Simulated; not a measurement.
Input

```yaml
crystal:
  lattice:
    - [3.7726980745, 0.0, 0.0]
    - [-1.8863490372, 3.2672523733, 0.0]
    - [0.0, 0.0, 12.1127039097]
  atoms:
    - { symbol: La, position: [0.0, 1.0, 1.0] }
    - { symbol: La, position: [0.0, 1.0, 0.5] }
    - { symbol: La, position: [0.3333333333, 0.6666666667, 0.75] }
    - { symbol: La, position: [0.6666666667, 0.3333333333, 0.25] }
hamiltonian:
  xc: pbe
  pseudopotentials:
    kind: paw_fr
    paw:
      La: "pseudopotentials/La.paw"
basis:
  ecutwfc: 420
  fft_grid_basis: typed
kpoints:
  mp_grid: { grid: [10, 10, 3], shift: [0, 0, 0] }
magnetization:
  noncollinear: true
  spin_orbit: true
scf:
  occupations: { method: fermi_dirac, width: 0.1 }
```

Terminal output

```
Engine: dft, x86_64-unknown-linux-gnu
Pseudopotentials: kind: paw_fr
Pseudopotential: La, paw_fr, valence charge 11, recommended cutoff 420 eV (normal) 
Functional definition: PBE
  parameter kappa = 0.804
  parameter beta = 0.06672455060314922
  exchange = pbe_x(kappa = kappa, mu = beta*pi^2/3)
  correlation = pbe_c(beta = beta)
non-collinear run that drives no moment, with spin-orbit: no starting moment large enough to seed its density (crystal.atoms[].spin), no starting occupations that ask for one, no magnetisation constraint and no magnetic field, so the semilocal B_xc is pinned to zero
Crystal: 4 atoms, lattice volume = 149.306 Å³
Basis set: ecut = 420 eV, 2933 PW (Γ)
Bands: 54, of which v1, the nominal top of the filled ones, is band 44 counted from 1 (43 counted from 0)
Symmetry: 24 space group operations + 24 with time reversal
Magnetic group: BNS 194.264 (UNI 1494), of the structure as read, at distance tolerance 5.3e-5 Å
k-points: 28 of 300
Projection manifold: j_resolved (fully-relativistic pseudo-atomic orbitals)
Non-local potential: La, projectors of the file, l = 0: 3, l = 1: 4, l = 2: 4, l = 3: 6
PAW form: soft (Blöchl's): semilocal exchange-correlation on the pseudo side does not see the compensation charge
PAW one-centre angular grid: La, 590 points (default); XC on 64 Gauss nodes
Initial density: superposition of atomic densities (chi_scale 0.1, normalization cell)
Initial wavefunctions: pseudopotential atomic-orbital guess
Functional: x = pbe(κ = 0.804, μ = 0.2195149727645171), c = pbe(β = 0.06672455060314922)
SCF iter   1: F=—  HF=-25022.069089 eV  |F-HF|=—  |Δ(HF+E_count)|=         —  Δρ=2.12e-2  dr2=7.76e-1  dr2_m=0.00e0 (ungated)  ethr=3.10e-3  |M|=0.00e0 ∫|m|=0.00e0 μB  |m|>n=0.0e0 m-floor=0.0e0 τ_xc=0.0e0  β_m=0.30  ⟨swp⟩=5.3  Hψ=4965  notcnv=0
spin=Noncollinear: Kerker preconditioning applied to the charge; magnetization (m_x, m_y, m_z) channels mix plain (no charge-response kernel on spin).
SCF iter   2: F=—  HF=-25021.919126 eV  |F-HF|=—  |Δ(HF+E_count)|=   1.50e-1  Δρ=1.52e-2  dr2=4.09e-1  dr2_m=0.00e0 (ungated)  ethr=1.76e-3  |M|=0.00e0 ∫|m|=0.00e0 μB  |m|>n=0.0e0 m-floor=0.0e0 τ_xc=0.0e0  β_m=0.65  ⟨swp⟩=2.9  Hψ=993  notcnv=0
SCF iter   3: F=—  HF=-25021.748185 eV  |F-HF|=—  |Δ(HF+E_count)|=   1.71e-1  Δρ=1.64e-3  dr2=3.33e-3  dr2_m=0.00e0 (ungated)  ethr=9.29e-4  |M|=0.00e0 ∫|m|=0.00e0 μB  |m|>n=0.0e0 m-floor=0.0e0 τ_xc=0.0e0  β_m=0.82  ⟨swp⟩=6.7  Hψ=7535  notcnv=0  defer=24
automatic band count: the SCF goes on with 64 bands, as 54 were too few: the levels above may hold too much charge
SCF iter   4: F=—  HF=-25021.748610 eV  |F-HF|=—  |Δ(HF+E_count)|=   4.25e-4  Δρ=1.03e-3  dr2=2.02e-3  dr2_m=0.00e0 (ungated)  ethr=7.57e-6  |M|=0.00e0 ∫|m|=0.00e0 μB  |m|>n=0.0e0 m-floor=0.0e0 τ_xc=0.0e0  β_m=0.81  ⟨swp⟩=4.4  Hψ=2195  notcnv=0
SCF iter   5: F=—  HF=-25021.747997 eV  |F-HF|=—  |Δ(HF+E_count)|=   6.13e-4  Δρ=2.08e-4  dr2=7.56e-5  dr2_m=0.00e0 (ungated)  ethr=4.60e-6  |M|=0.00e0 ∫|m|=0.00e0 μB  |m|>n=0.0e0 m-floor=0.0e0 τ_xc=0.0e0  β_m=0.91  ⟨swp⟩=3.2  Hψ=1756  notcnv=0
SCF iter   6: F=—  HF=-25021.748097 eV  |F-HF|=—  |Δ(HF+E_count)|=   1.00e-4  Δρ=4.50e-5  dr2=5.02e-6  dr2_m=0.00e0 (ungated)  ethr=1.72e-7  |M|=0.00e0 ∫|m|=0.00e0 μB  |m|>n=0.0e0 m-floor=0.0e0 τ_xc=0.0e0  β_m=0.92  ⟨swp⟩=2.2  Hψ=1384  notcnv=0
SCF iter   7: F=—  HF=-25021.748096 eV  |F-HF|=—  |Δ(HF+E_count)|=   1.15e-6  Δρ=8.82e-6  dr2=2.11e-7  dr2_m=0.00e0 (ungated)  ethr=1.14e-8  |M|=0.00e0 ∫|m|=0.00e0 μB  |m|>n=0.0e0 m-floor=0.0e0 τ_xc=0.0e0  β_m=0.91  ⟨swp⟩=2.3  Hψ=1595  notcnv=0
SCF iter   8: F=-25021.748096 eV  HF=-25021.748096 eV  |F-HF|=5.56e-9  |Δ(HF+E_count)|=   3.74e-8  Δρ=2.43e-6  dr2=1.40e-8  dr2_m=0.00e0 (ungated)  ethr=2.27e-10  |M|=0.00e0 ∫|m|=0.00e0 μB  |m|>n=0.0e0 m-floor=0.0e0 τ_xc=0.0e0  ⟨swp⟩=3.0  Hψ=2151  notcnv=0
SCF 1 converged in 8 iterations: F = -25021.748096 eV  dr2 = 1.40e-8
SCF converged after 8 iterations
Magnetization: |M| = 0.0000 μB,  M = (+0.0000, +0.0000, +0.0000) μB
Absolute magnetization: 0.0000 μB (∫|m|)
  site 0: m = (+0.0000, +0.0000, +0.0000) μB, |m| = 0.0000 μB  (R = 1.54 Å)
  site 1: m = (+0.0000, +0.0000, +0.0000) μB, |m| = 0.0000 μB  (R = 1.54 Å)
  site 2: m = (+0.0000, +0.0000, +0.0000) μB, |m| = 0.0000 μB  (R = 1.54 Å)
  site 3: m = (+0.0000, +0.0000, +0.0000) μB, |m| = 0.0000 μB  (R = 1.54 Å)
Free energy (F): -25021.748096 eV
Harris-Foulkes:  -25021.748096 eV  (|F-HF|=5.56e-9)
Internal energy: -25021.528718 eV  (E = F + TS)
E sigma→0 (E₀):  -25021.638407 eV
Entropy (-TS):   -0.219378 eV (-54.845 meV/atom)
Fermi energy:    10.968402 eV
--- Per-component energies (eV) ---
  E_band       = -185.766605
  E_kinetic    = 771.456389
  E_local      = -1345.202380  (includes V_loc(G=0)·N_el)
  E_nonlocal   = 378.095077
  E_hartree    = 425.666992
  E_xc         = -556.475472
  E_vxc        = -589.115965  (∫ρ·V_xc dr)
  E_paw        = -21683.631197  (= ΣΔE_a)
  E_vpaw       = -252.331815  (= ΣTr[D̂ρ^β])
  E_aug_tail   = -0.000001  (compensation charges beyond the density's cutoff)
  E_ewald      = -3011.438126
  E_smearing   = -0.219378  (= −TS)
  E_closure    = 0.000000  (closes the sum)
  Σ components = -25021.748096   (vs F -25021.748096, Δ=0.00e0)
```

Cost: the run behind this (4 atoms in its input) took 75 s on one thread (processor not recorded). The program was a development build.
